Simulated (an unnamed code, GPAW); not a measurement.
AsSI: PBE in single-zeta orbitals, run from Python

These are simulated results from GPAW 26.7.0, not measurements. The cell was built from a prototype and was relaxed with r2SCAN in plane waves (unnamed code). It may be hypothetical. It is a single sheet, repeated along a and b, with vacuum along c. All runs are without spin polarisation.

In-plane lattice: a = 3.724 Å, b = 3.724 Å, γ = 120.0°; thickness between the outer nuclei 3.55 Å. Around As lie 3 S at 2.56 Å and 3 I at 3.05 Å; around S lie 3 As at 2.56 Å; around I lie 3 As at 3.05 Å.

The basis is minimal: single zeta, one radial function for each shell that the log's basis lists. It describes the filled bands fairly and the empty ones poorly.

Input script:

```python
import json
from ase import Atoms
from gpaw import GPAW, PW, FermiDirac

atoms = Atoms(['As', 'S', 'I'],
              cell=[[3.723665, 0.0, -0.0], [-1.861833, 3.224789, -0.0], [-0.0, -0.0, 30.090093]],
              scaled_positions=[[0.333333, 0.666667, 0.307724], [0.666667, 0.333333, 0.353803], [0.666667, 0.333333, 0.235779]],
              pbc=True)
calc = GPAW(mode='lcao', basis='sz(dzp)', h=0.2, xc='PBE', kpts={'size': (6, 6, 1), 'gamma': True},
            occupations=FermiDirac(0.02), maxiter=100, legacy_gpaw=True, txt='gpaw.txt')
atoms.calc = calc
res = {'energy': atoms.get_potential_energy(force_consistent=True)}
res['electrons'] = calc.get_number_of_electrons()
res['k'] = calc.get_ibz_k_points().tolist()
res['levels'] = [calc.get_eigenvalues(kpt=i).tolist() for i in range(len(res['k']))]
points = [[0.0, 0.0, 0.0], [0.5, 0.0, 0.0], [0.333333, 0.333333, 0.0], [0.0, 0.5, 0.0], [0.0, 0.083333, 0.0]]
bands = calc.fixed_density(kpts=points, symmetry='off', txt='bands.txt')
res['points'] = [bands.get_eigenvalues(kpt=i).tolist() for i in range(len(points))]
json.dump(res, open('results.json', 'w'))
print('free energy (eV):', round(res['energy'], 5))
```

Command: `python run.py`.

The log gpaw.txt, trimmed of paths, versions and times, then the last line on the terminal. An iter line gives the energy in eV and the logarithms of the changes of orbitals (plane waves alone) and density (c: converged):

```
___ ___ ___ _ _ _
 |   |   |_  | | | |

 | | | | | . | | | |

 |__ |  _|___|_____|  26.7.0
 |___|_|

Input parameters:
  basis: sz(dzp)
  h: 0.2
  kpts: {gamma: True,
         size: (6, 6, 1)}
  maxiter: 100
  mode: lcao
  occupations: {fixmagmom: False,
                name: fermi-dirac,
                width: 0.02}
  xc: PBE

System changes: positions, numbers, cell, pbc, initial_charges, initial_magmoms

Initialize ...

species:
  As:
    name:    Arsenic
    Z:       33.0
    valence: 5
    core:    28
    charge:  0.0  # [|e|]
    compensation charges:
      type: gauss
      rc: 0.33  # [Å]
      lmax: 2
    cutoffs:
      filter: 1.87  # [Å]
      core: 2.96  # [Å]
    projectors
    | kind |    occ | energy [eV] | rcut [Å] |

    |------|--------|-------------|----------|

    |   4s |  2.000 |     -14.487 |    1.058 |

    |   4p |  3.000 |      -5.196 |    1.058 |

    |    s |        |      12.725 |    1.058 |

    |    p |        |      22.016 |    1.058 |

    |    d |        |       0.000 |    1.058 |

    LCAO basis set for As:
      Name: sz(dzp)
      Number of radial functions: 2
      Number of spherical harmonics: 4
        l=0, rc=6.1250 Bohr: 4s-sz confined orbital
        l=1, rc=7.9531 Bohr: 4p-sz confined orbital
      Number of RI-basis functions 0

  S:
    name:    Sulfur
    Z:       16.0
    valence: 6
    core:    10
    charge:  0.0  # [|e|]
    compensation charges:
      type: gauss
      rc: 0.24  # [Å]
      lmax: 2
    cutoffs:
      filter: 1.77  # [Å]
      core: 1.66  # [Å]
    projectors
    | kind |    occ | energy [eV] | rcut [Å] |

    |------|--------|-------------|----------|

    |   3s |  2.000 |     -17.254 |    0.974 |

    |   3p |  4.000 |      -7.008 |    0.979 |

    |    s |        |       9.957 |    0.974 |

    |    p |        |      20.203 |    0.979 |

    |    d |        |       0.000 |    0.900 |

    LCAO basis set for S:
      Name: sz(dzp)
      Number of radial functions: 2
      Number of spherical harmonics: 4
        l=0, rc=5.5156 Bohr: 3s-sz confined orbital
        l=1, rc=6.9375 Bohr: 3p-sz confined orbital
      Number of RI-basis functions 0

  I:
    name:    Iodine
    Z:       53.0
    valence: 7
    core:    46
    charge:  0.0  # [|e|]
    compensation charges:
      type: gauss
      rc: 0.37  # [Å]
      lmax: 2
    cutoffs:
      filter: 2.06  # [Å]
      core: 2.90  # [Å]
    projectors
    | kind |    occ | energy [eV] | rcut [Å] |

    |------|--------|-------------|----------|

    |   5s |  2.000 |     -17.382 |    1.164 |

    |   5p |  5.000 |      -7.088 |    1.164 |

    |    s |        |       9.829 |    1.164 |

    |    p |        |      20.123 |    1.164 |

    |    d |        |       0.000 |    1.164 |

    LCAO basis set for I:
      Name: sz(dzp)
      Number of radial functions: 2
      Number of spherical harmonics: 4
        l=0, rc=5.8750 Bohr: 5s-sz confined orbital
        l=1, rc=7.5156 Bohr: 5p-sz confined orbital
      Number of RI-basis functions 0

Reference energy: -265901.389164  # eV

Spin-paired calculation

Convergence criteria:
 Maximum [total energy] change in last 3 cyles: 0.0005 eV / valence electron
 Maximum integral of absolute [dens]ity change: 0.0001 electrons / valence electron
 Maximum integral of absolute [eigenst]ate change: 4e-08 eV^2 / valence electron
 Maximum number of scf [iter]ations: 100
 (Square brackets indicate name in SCF output, whereas a 'c' in
 the SCF output indicates the quantity has converged.)

Symmetries present (total): 1

  ( 1  0  0)
  ( 0  1  0)
  ( 0  0  1)

36 k-points: 6 x 6 x 1 Monkhorst-Pack grid + [1/12,1/12,0.000000]
20 k-points in the irreducible part of the Brillouin zone
       k-points in crystal coordinates                weights
   0:     0.00000000    0.00000000    0.00000000          1/36
   1:     0.00000000    0.16666667    0.00000000          2/36
   2:     0.00000000    0.33333333    0.00000000          2/36
   3:     0.00000000    0.50000000    0.00000000          1/36
   4:     0.16666667   -0.33333333    0.00000000          2/36
   5:     0.16666667   -0.16666667    0.00000000          2/36
   6:     0.16666667    0.00000000    0.00000000          2/36
   7:     0.16666667    0.16666667    0.00000000          2/36
   8:     0.16666667    0.33333333    0.00000000          2/36
   9:     0.16666667    0.50000000    0.00000000          2/36
          ...
  19:     0.50000000    0.50000000    0.00000000          1/36

Wave functions: LCAO
  Diagonalizer: Serial LAPACK
  Atomic Correction: dense with blas
  Data-type: complex

Occupation numbers: Fermi-Dirac:
  width: 0.0200  # eV

Eigensolver
   LCAO using direct dense diagonalizer

Densities:
  Coarse grid: 16*16*152 grid
  Fine grid: 32*32*304 grid
  Total Charge: 0.000000

Density mixing:
  Method: separate
  Backend: msr1
  Linear mixing parameter: 0.05
  old densities: 10
  Width of damping distribution: 1.1
  Damping of long wavelength oscillations: 20

Hamiltonian:
  XC and Coulomb potentials evaluated on a 32*32*304 grid
  Using the PBE Exchange-Correlation functional
  Interpolation: tri-quintic (5. degree polynomial)
  Poisson solver: FastPoissonSolver using
    Stencil: 8*3+1=25 point O(h^6) finite-difference Laplacian
    FFT axes: [np.int64(0), np.int64(1), np.int64(2)]
    FST axes: []

XC parameters: PBE with 2 nearest neighbor stencil

Total number of cores used: 1

Number of atoms: 3
Number of atomic orbitals: 12
Number of bands in calculation: 12
Number of valence electrons: 18
Bands to converge: occupied
Positions:
   0 As    -0.000002    2.149860    9.259444    ( 0.0000,  0.0000,  0.0000)
   1 S      1.861834    1.074929   10.645965    ( 0.0000,  0.0000,  0.0000)
   2 I      1.861834    1.074929    7.094612    ( 0.0000,  0.0000,  0.0000)

Unit cell:
           periodic     x           y           z      points  spacing
  1. axis:    yes    3.723665    0.000000   -0.000000    16     0.2015
  2. axis:    yes   -1.861833    3.224789   -0.000000    16     0.2015
  3. axis:    yes   -0.000000   -0.000000   30.090093   152     0.1980

  Lengths:   3.723665   3.723666  30.090093
  Angles:   90.000000  90.000000 120.000003

Effective grid spacing dv^(1/3) = 0.2102

iter:   1    -8.701570        c
iter:   2    -8.422349        c -1.02
iter:   3    -7.811197        c -1.10
iter:   4    -7.799307        c -1.69
iter:   5    -8.034085        c -1.77
iter:   6    -7.776778        c -1.69
iter:   7    -7.775960        c -2.49
iter:   8    -7.775860c       c -2.97
iter:   9    -7.775856c       c -3.62
iter:  10    -7.775856c       c -4.17c

Converged after 10 iterations.

Energy contributions relative to reference atoms: (reference = -265901.389164)

Kinetic:        +52.626368
Potential:      -48.022269
External:        +0.000000
XC:             -12.447920
Entropy (-ST):   -0.000000
Local:           +0.067965
SIC:             +0.000000
--------------------------
Free energy:     -7.775856
Extrapolated:    -7.775856

Showing only first 2 kpts
 Kpt  Band  Eigenvalues  Occupancy
  0     7     -2.95874    2.00000
  0     8     -2.95807    2.00000
  0     9     -1.72313    0.00000
  0    10     -1.72224    0.00000

  1     7     -3.75957    2.00000
  1     8     -3.25243    2.00000
  1     9     -1.88076    0.00000
  1    10     -1.29848    0.00000

Fermi level: -2.46083

Gap: 0.930 eV
Transition (v -> c):
  (s=0, k=0, n=8, [0.00, 0.00, 0.00]) -> (s=0, k=19, n=9, [0.50, 0.50, 0.00])
Direct/indirect transitions are different
Direct gap: 1.235 eV
Transition at: (s=0, k=0, n=8, [0.00, 0.00, 0.00])

free energy (eV): -7.77586
```

The gap in the log is over the mesh alone; results.json adds the listed points. PBE in single-zeta orbitals gives a gap of 0.93 eV. On the same cell, plane-wave PBE (unnamed code, 12×12×1 k points and the special points) gives a gap of 0.54 eV and r2SCAN a gap of 0.72 eV; on shared hosts these took about 19 and 44 core-seconds on the 3-atom cell. Spin-orbit coupling, left out in all these runs, can cut or reorder the gap by tenths of an eV, up to about 1 eV with Pb or Bi.

No spin-orbit coupling is included; it can move band edges with weight on the heavy atoms by tenths of an eV.
